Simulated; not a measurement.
## Sb started on a F site in rocksalt NaF, 64 atoms, charge 0

Computed with an electronic-structure code, DFT, PBEsol, PAW, plane waves.

Command:

```sh
dft run in.yaml --threads 8 --pin off --max-ram 118750MiB --runs-dir r --events-out ev --progress --plain --backend cuda --devices 0, --max-vram 170GiB
```

The input less its lattice and atoms (starting moments on atoms near the defect: 2 μB in all):

```yaml
crystal:
  symmetry: { detect: false }
kpoints:
  mp_grid: { grid: [1, 1, 1], shift: [0.25, 0.25, 0.25] }
hamiltonian:
  xc: pbesol
magnetization:
  spin_polarized: true
scf:
  occupations: { method: fermi_dirac, width: 0.01 }
relax:
  f_tol: 0.03
  max_steps: 80
  escape_saddle: false
  adjacent_minimum: "off"
output:
  forces: true
  eigenvalues: true
  populations: true
```

Start:

```
F Sb Na
1.0
     9.26000    0.00000    0.00000
     0.00000    9.26000    0.00000
     0.00000    0.00000    9.26000
F Sb Na
31 1 32
Cartesian
  2.2952 9.2465 0.0171
  2.2953 9.2013 4.6259
  2.3090 4.6221 9.2527
  6.9267 0.0402 9.2548
  6.9386 9.2428 4.6425
  6.9372 4.6255 0.0047
  6.9570 4.6594 4.6043
  0.0153 2.2876 9.2368
  0.0071 2.3104 4.5901
  9.2442 6.9304 0.0108
  9.2471 6.9170 4.6273
  4.6075 2.3326 0.0123
  4.5997 2.2765 4.6332
  4.6337 6.9480 9.2359
  4.6294 6.9434 4.6405
  0.0103 0.0322 2.3132
  9.2446 9.2392 6.9166
  0.0142 4.6008 2.3420
  0.0195 4.6186 6.9423
  4.6107 9.2504 2.3415
  4.6567 9.2436 6.9605
  4.6201 4.6220 2.3145
  4.6525 4.6204 6.9770
  2.3227 2.2922 2.3177
  2.3154 2.3114 6.9488
  2.2861 6.9501 2.3061
  2.2767 6.9166 6.9727
  6.9501 2.3250 2.2914
  6.9421 2.3132 6.9419
  6.9446 6.9594 2.3288
  6.9408 6.9367 6.9377
  2.3002 4.6056 4.6078
  0.0005 0.0113 9.2355
  0.0186 0.0055 4.6231
  9.2304 4.6457 9.2523
  9.2169 4.6583 4.6356
  4.6148 9.2468 0.0280
  4.6370 9.2479 4.6102
  4.6030 4.6432 0.0148
  4.6076 4.6158 4.6476
  2.3056 2.3434 9.2335
  2.2897 2.3287 4.6029
  2.3044 6.9841 9.2488
  2.2917 6.9309 4.6197
  6.9065 2.3098 9.2526
  6.9485 2.3196 4.6371
  6.9278 6.9368 0.0206
  6.9831 6.9339 4.6134
  2.3274 0.0273 2.2794
  2.3509 0.0082 6.9573
  2.3104 4.6305 2.2923
  2.2972 4.6375 6.9653
  6.9455 9.2192 2.3001
  6.9143 0.0289 6.9344
  6.9450 4.6168 2.3197
  6.9324 4.6239 6.9428
  9.2582 2.3041 2.3404
  0.0097 2.2999 6.9101
  0.0199 6.9278 2.3299
  9.2432 6.9252 6.9553
  4.6323 2.3535 2.3161
  4.6288 2.3019 6.9409
  4.5894 6.9167 2.3204
  4.6087 6.9339 6.9440
```

Steps:

| step | energy less the first (eV) | largest force component (eV/Å) |
| --- | --- | --- |
| start | 0.000 | 4.553 |
| 1 | -3.192 | 1.814 |
| 2 | -4.002 | 0.168 |
| 3 | -4.043 | 0.062 |
| 4 | -4.069 | 0.039 |
| 5 | -4.083 | 0.028 |
| 6 | -4.085 | 0.030 |

A structure on the way, about -4.00 eV from the start:

```
F Sb Na
1.0
     9.26000    0.00000    0.00000
     0.00000    9.26000    0.00000
     0.00000    0.00000    9.26000
F Sb Na
31 1 32
Direct
  0.24914 0.99874 0.99997
  0.24823 0.99927 0.50063
  0.24965 0.49875 0.00001
  0.74876 0.00131 0.00000
  0.74944 0.99955 0.50019
  0.74948 0.49970 0.00036
  0.74940 0.50104 0.49816
  0.00083 0.24908 0.99781
  0.99556 0.24377 0.49938
  0.99884 0.74908 0.99911
  0.99465 0.75333 0.49938
  0.49825 0.25009 0.00143
  0.50369 0.24316 0.49967
  0.49933 0.74973 0.00078
  0.50343 0.75508 0.50019
  0.99962 0.00090 0.25059
  0.99947 0.99951 0.74852
  0.98519 0.49907 0.23634
  0.00051 0.49974 0.74854
  0.49838 0.99866 0.25083
  0.49986 0.99934 0.75032
  0.49839 0.49957 0.25062
  0.51457 0.49942 0.76451
  0.25029 0.24222 0.24528
  0.24876 0.24305 0.75479
  0.24880 0.75540 0.24491
  0.24785 0.75483 0.75609
  0.74770 0.25056 0.24985
  0.75036 0.24999 0.74866
  0.74839 0.75095 0.25025
  0.75123 0.74881 0.74935
  0.25189 0.49741 0.49964
  0.99958 0.00119 0.99902
  0.99680 0.99929 0.50001
  0.99409 0.50031 0.99528
  0.96698 0.50219 0.49215
  0.49932 0.99914 0.00111
  0.50351 0.99929 0.49823
  0.50247 0.49998 0.00421
  0.53481 0.49982 0.50969
  0.24888 0.24730 0.99909
  0.24875 0.21472 0.49785
  0.24869 0.75492 0.99954
  0.24816 0.78133 0.49970
  0.74827 0.24956 0.99996
  0.75004 0.24587 0.49978
  0.74875 0.74910 0.00025
  0.75037 0.75319 0.49920
  0.24975 0.00053 0.24471
  0.25110 0.99990 0.75362
  0.24031 0.49948 0.21641
  0.25513 0.50125 0.78281
  0.74955 0.99829 0.24943
  0.74803 0.00040 0.74919
  0.74522 0.49928 0.24613
  0.75347 0.49983 0.75425
  0.99850 0.25063 0.25083
  0.00058 0.24927 0.74863
  0.00053 0.74790 0.24942
  0.99962 0.75033 0.74951
  0.49853 0.25098 0.25049
  0.49906 0.25120 0.74983
  0.49706 0.74854 0.25185
  0.49982 0.74783 0.75011
```

End:

```xyz
64
Lattice="9.2600 0.0000 0.0000 0.0000 9.2600 0.0000 0.0000 0.0000 9.2600" Properties=species:S:1:pos:R:3 pbc="T T T"
F     2.3079    9.2556    9.2572
F     2.3103    9.2525    4.6277
F     2.3103    4.6259    9.2538
F     6.9391    9.2551    9.2584
F     6.9387    9.2573    4.6286
F     6.9387    4.6265    9.2585
F     6.9471    4.6248    4.6283
F     9.2444    2.3045    9.2256
F     9.1221    2.1815    4.6013
F     0.0051    6.9298    9.2570
F     9.2537    6.9432    4.6233
F     4.6120    2.3222    9.2595
F     4.6262    2.3111    4.6360
F     4.6304    6.9503    0.0319
F     4.7573    7.0727    4.6574
F     9.2424    9.2223    2.3035
F     0.0058    9.2564    6.9310
F     9.1326    4.6040    2.1918
F     9.2445    4.6269    6.9541
F     4.6099    9.2571    2.3262
F     4.6335    0.0292    6.9545
F     4.6358    4.6272    2.3025
F     4.7458    4.6506    7.0661
F     2.2773    2.1805    2.1795
F     2.3132    2.3097    6.9428
F     2.3006    6.9405    2.3102
F     2.3356    7.0696    7.0719
F     6.9057    2.3025    2.3058
F     6.9399    2.3228    6.9335
F     6.9377    6.9303    2.3252
F     6.9711    6.9490    6.9507
Sb    2.3227    4.6199    4.6205
Na    9.2444    9.2449    9.2455
Na    9.1939    9.2083    4.6190
Na    9.1952    4.6174    9.2115
Na    8.9477    4.5172    4.5153
Na    4.6322    0.0082    0.0126
Na    4.6805    0.0446    4.6396
Na    4.6810    4.6344    0.0451
Na    4.9483    4.7455    4.7542
Na    2.3012    2.2512    9.2091
Na    2.1910    1.9924    4.5194
Na    2.3175    6.9983    0.0449
Na    2.4142    7.2518    4.7375
Na    6.9268    2.3028    9.2486
Na    6.8908    2.2546    4.6202
Na    6.9483    6.9501    0.0093
Na    6.9880    7.0013    4.6364
Na    2.2989    9.2067    2.2552
Na    2.3169    0.0426    7.0007
Na    2.1812    4.5170    1.9930
Na    2.4216    4.7370    7.2533
Na    6.9224    9.2475    2.3050
Na    6.9521    0.0071    6.9530
Na    6.8929    4.6180    2.2568
Na    6.9867    4.6339    7.0024
Na    9.2280    2.2823    2.2882
Na    0.0078    2.3266    6.8984
Na    9.2582    6.9065    2.3205
Na    0.0381    6.9262    6.9288
Na    4.5753    2.3290    2.3310
Na    4.6156    2.3474    6.9362
Na    4.6083    6.9250    2.3596
Na    4.6469    6.9711    6.9690
```

Self-consistency was reached.

Time: 8 s of wall time on one NVIDIA GB200 with 8 processor threads, on a host shared with other runs; peak host memory 1.9 GiB.

Q: How much energy did the relaxation gain, and which atom moved most?

A: 4.08 eV in 6 steps, from a start with small random displacements; atom 40 (Na) moved 0.38 Å, the median atom 0.05 Å (drift of the whole cell removed).

The moment started at 2 μB and ended at 2.0 μB; no other spin state is shown. The one k point has no symmetry partners, which can distort the end along one axis.
